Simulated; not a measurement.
Computed with DFT PBE, scalar-relativistic, plane waves, PAW. All cells share a 420 eV cutoff and Γ-centred k meshes spaced at most about 0.3 Å⁻¹ (about 0.25 or finer for metals, 2π included). No spin polarisation.

Each guess is relaxed in cell and atoms at zero pressure, on a coarse mesh first where it starts far from rest and then on a converged one. The steps can't lower the symmetry of the start, but it can rise. Energies are static (0 K, no zero-point motion).

Two unrelaxed guesses for LiB2:

Guess 1.

```xyz
6
Lattice="2.1993 -4.6906 0.0000 2.1993 4.6906 0.0000 0.0000 0.0000 3.1259" Properties=species:S:1:pos:R:3 pbc="T T T"
Li    1.0996    2.3453    0.0000
Li    1.0996   -2.3453    0.0000
B     0.9315    1.0306    1.5629
B     3.4671   -1.0306    1.5629
B     0.9315   -1.0306    1.5629
B     3.4671    1.0306    1.5629
```

Guess 2.

```xyz
3
Lattice="1.5561 0.8984 3.9908 -1.5561 0.8984 3.9908 0.0000 -1.7969 3.9908" Properties=species:S:1:pos:R:3 pbc="T T T"
Li    0.0000    0.0000    0.0000
B     0.0000    0.0000    4.9813
B     0.0000    0.0000    6.9912
```

Question: Where do they end, and which end is lower?

Answer: Guess 2 ends lower, by 136 meV/atom. Guess 1: Cmmm at 10.7 Å³/atom → Pmmm at 9.6 Å³/atom; Guess 2: R-3m at 11.2 Å³/atom → R-3m at 7.8 Å³/atom. Counting B atoms around Li (those within 1.25 times the shortest such distance or 1.15 times the sum of covalent radii; a plus sign parts nearer from farther groups), the end of guess 1 has Li 4+8 and the end of guess 2 has Li 6. The end of guess 1 holds B–B chains (shortest 1.63 Å); the end of guess 2 holds B–B pairs (shortest 1.80 Å). End of guess 1. Conventional cell: a = 1.627 Å, b = 3.540 Å, c = 4.981 Å. Around Li lie 2 Li at 1.63 Å, 4 B at 2.33 Å and 8 B at 2.84 Å; B has 2 B at 1.63 Å, 1 B at 1.97 Å and 2 Li at 2.33 Å. End of guess 2. Conventional cell: a = 3.425 Å, c = 6.935 Å. Li has 6 B at 1.99 Å; B has 1 B at 1.80 Å, 3 Li at 1.99 Å and 3 B at 2.04 Å.

Ends held by symmetry can be saddle points. Neither end is the lowest form computed: that has space group Cmmm (No. 65) and lies 0.60 eV/atom below the better end. Even the lowest of the cells shown lies +0.60 eV/atom against the elements. Some structure types and database cells were kept out of the candidates from the start, so a known form may be missing.
